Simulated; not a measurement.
Theory: DFT PBE, scalar-relativistic, plane waves, PAW. Cutoff 420 eV, Γ-centred 12×12×2 mesh (9-atom cell), Gaussian smearing of 0.02 eV, no spin polarisation.

Formation energies are uncorrected and refer to the elements' standard structures at the same level.

Task: Suggest a trial structure for a trigonal narrow-gap semiconductor made of Hf, Se and Zr, with a gap near 0.4 eV, a formation energy near −1.35 eV/atom and about 29 Å³ per atom, in a cell of 9 atoms.

Result: Hf2ZrSe6, space group P-3m1 (No. 164). Zr is surrounded by 6 Se at 2.70 Å; Hf is surrounded by 6 Se at 2.69 Å; Se on its first site is surrounded by 3 Hf at 2.69 Å; around Se on its second site lie 3 Hf at 2.69 Å; 1 more site not described.

```cif
data_structure
_symmetry_space_group_name_H-M 'P 1'
_symmetry_Int_Tables_number 1
_cell_length_a 3.7814
_cell_length_b 3.7814
_cell_length_c 20.9901
_cell_angle_alpha 90.000
_cell_angle_beta 90.000
_cell_angle_gamma 120.000
_cell_volume 259.92
loop_
_atom_site_label
_atom_site_type_symbol
_atom_site_fract_x
_atom_site_fract_y
_atom_site_fract_z
_atom_site_occupancy
Zr1 Zr 0.00000 0.00000 0.00000 1
Hf1 Hf 0.00000 0.00000 0.33210 1
Hf2 Hf 0.00000 0.00000 0.66790 1
Se1 Se 0.66667 0.33333 0.25718 1
Se2 Se 0.66667 0.33333 0.59299 1
Se3 Se 0.66667 0.33333 0.92421 1
Se4 Se 0.33333 0.66667 0.07580 1
Se5 Se 0.33333 0.66667 0.40701 1
Se6 Se 0.33333 0.66667 0.74282 1
```

The volume per atom is 28.9 Å³ and the density is 5.9 g/cm³. The energy over the elements is −1.348 eV/atom and the gap on the 12×12×2 mesh of the 9-atom cell is 0.43 eV.

The cell was found from a structure generator's guess, not taken from experiment. The answer needn't be unique; the calculation gave this one.

No dispersion correction is applied, so the spacing and binding between layers, chains or molecules are poorly described. These runs have no spin–orbit coupling, which can matter for Hf. Kohn–Sham gaps at this level usually fall short of measured ones. The reference form of Se is held partly by dispersion forces, which this level lacks. A structure relaxed within its symmetry needn't be a true minimum.

Wall times with 9 atoms in the input, where recorded: PBE single point, 3.1 s; PBE cell relaxation, 35 s. They ran on 4 threads of Arm Neoverse V2. Launch command: `dft run input.yaml --threads 4 --pin off --max-ram 8192MiB --backend cpu --events-out ev --progress --plain --runs-dir out`. This isn't a like-for-like benchmark. The hosts were shared, and the program was a development build.
